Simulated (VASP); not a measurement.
# SnTe: surface energy

SnTe, slab, 16 atoms in the cell. RPBE; PAW potentials Te, Sn_d (PBE set).

Crystal: SnTe, Fm-3m; Vacuum (Å): 7; k-point spacing in the plane (1/Å): 0.2; Face: (1 1 0); Atomic planes: 8; Starting cell: bulk cell relaxed first with the same functional.

## Input

INCAR.step1:
```
SYSTEM = SnTe
PREC = Normal
ENCUT = 240
EDIFF = 0.001
ISMEAR = 0
SIGMA = 0.2
LREAL = .False.
LASPH = .True.
ALGO = Normal
NELM = 120
LWAVE = .False.
LCHARG = .False.
GGA = RP
KPAR = 8
```

INCAR.step2, as INCAR.step1 but for:
```
+ LVHAR = .True.
+ LVACPOTAV = .True.
+ LDIPOL = .True.
+ IDIPOL = 3
+ DIPOL = 0.5 0.5 0.5
```

KPOINTS.step1:
```
Automatic mesh
0
Gamma
  7 5 23
  0 0 0
```

KPOINTS.step2:
```
Automatic mesh
0
Gamma
  7 5 1
  0 0 0
```

POSCAR.step1:
```
SnTe
1.0
    4.5782250018      0.0000000000      0.0000000000
    0.0000000000      6.4745878892      0.0000000000
    2.2891125009      3.2372939446      2.2891125009
Te Sn
1 1
Direct
    0.0000000000      0.5000000000      0.0000000000
    0.0000000000      0.0000000000      0.0000000000
```

POSCAR.step2:
```
SnTe
1.0
    4.5782250018      0.0000000000      0.0000000000
    0.0000000000      6.4745878892      0.0000000000
    0.0000000000      0.0000000000     23.0237875080
Te Sn
8 8
Direct
    0.2500000000      0.7500000000      0.1520166914
    0.7500000000      0.2500000000      0.2514404939
    0.2500000000      0.7500000000      0.3508642963
    0.7500000000      0.2500000000      0.4502880988
    0.2500000000      0.7500000000      0.5497119012
    0.7500000000      0.2500000000      0.6491357037
    0.2500000000      0.7500000000      0.7485595061
    0.7500000000      0.2500000000      0.8479833086
    0.2500000000      0.2500000000      0.1520166914
    0.7500000000      0.7500000000      0.2514404939
    0.2500000000      0.2500000000      0.3508642963
    0.7500000000      0.7500000000      0.4502880988
    0.2500000000      0.2500000000      0.5497119012
    0.7500000000      0.7500000000      0.6491357037
    0.2500000000      0.2500000000      0.7485595061
    0.7500000000      0.7500000000      0.8479833086
```

Commands (each step's output is kept before the next begins):
```
cat potpaw_PBE.64/Te/POTCAR potpaw_PBE.64/Sn_d/POTCAR > POTCAR
cp INCAR.step1 INCAR
cp KPOINTS.step1 KPOINTS
cp POSCAR.step1 POSCAR
mpirun -np 8 vasp_std > vasp.out
rm WAVECAR CHG
cp INCAR.step2 INCAR
cp KPOINTS.step2 KPOINTS
cp POSCAR.step2 POSCAR
mpirun -np 8 vasp_std > vasp.out
```

## Result

- Surface energy, atoms not relaxed (J/m²): 0.29
- Work function, upper and lower face (eV): 4.17, 4.17

Work function: 4.17 eV on both faces.

The planar potential still slopes by 0.19, -0.19 eV/Å in the vacuum, so the vacuum levels hang on where they are read.

Limits: The face is cut as in the bulk; no reconstruction is tried; the program found no field-free region and charge left in the vacuum, so the vacuum level is rough; the atoms keep their starting positions, so the number serves for convergence, not as the relaxed result; band edges are those on the mesh, and even and odd meshes hold different points.

VASP 6.6.1 took 54 s on 8 cores (AMD EPYC 7R43 (Zen 3)), a shared host.
